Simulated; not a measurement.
Single sheet of Ta2C (a trial structure of the M2X type):

```
CELL_PARAMETERS angstrom
3.06685 0.00000 0.00000
-1.53342 2.65597 0.00000
0.00000 0.00000 30.00000
ATOMIC_POSITIONS crystal
Ta 0.33333 0.66667 0.54058
Ta 0.66667 0.33333 0.45942
C 0.00000 0.00000 0.50000
```

All numbers below come from DFT PBE+D3(BJ), scalar-relativistic, plane waves, PAW. Plane waves to 420 eV, a k mesh through Γ of 18×18×1 on the computed 6-atom cell and Gaussian smearing (0.10 eV); no spin polarisation. No periodic images along c.

Two copies are stacked at this cell; shifts count in fractions of a and b, turns are about the origin, and heights relax. Binding counts from two free sheets, negative where bound; one atom of each layer keeps its place in the plane.

Question: Order the stackings from most to least strongly bound.
A. Upper layer turned by 180 degrees and shifted by (0, 0)
B. Upper layer turned by 180 degrees and shifted by (0.5, 0)
C. Upper layer shifted by (0.333, 0.667)
D. Upper layer shifted by (0.667, 0.333)
E. Upper layer turned by 180 degrees and shifted by (0.667, 0.333)
F. Upper layer turned by 180 degrees and shifted by (0.333, 0.667)
G. Upper layer shifted by (0, 0)
H. Upper layer shifted by (0.5, 0)

Answer: G (-414.1 meV/Å²), E (-391.7 meV/Å²), F (-391.7 meV/Å²), B (-384.3 meV/Å²), C (-364.5 meV/Å²), H (-329.8 meV/Å²), D (-224.0 meV/Å²), A (-219.6 meV/Å²).

Spin–orbit coupling is left out, which can shift energies with elements as heavy as these.

Wall time of the runs, where recorded: PBE+D3(BJ) relaxation (8 runs, 6 atoms), 50 s to 2 min each on 2 threads of AMD EPYC 9R45 (Zen 5); PBE+D3(BJ) cell relaxation (3 atoms), 3.2 min on one thread of Intel Xeon at 2.5 GHz (Skylake/Cascade Lake). This isn't a like-for-like benchmark. The hosts were shared, so the times are rough. The program was a development build.
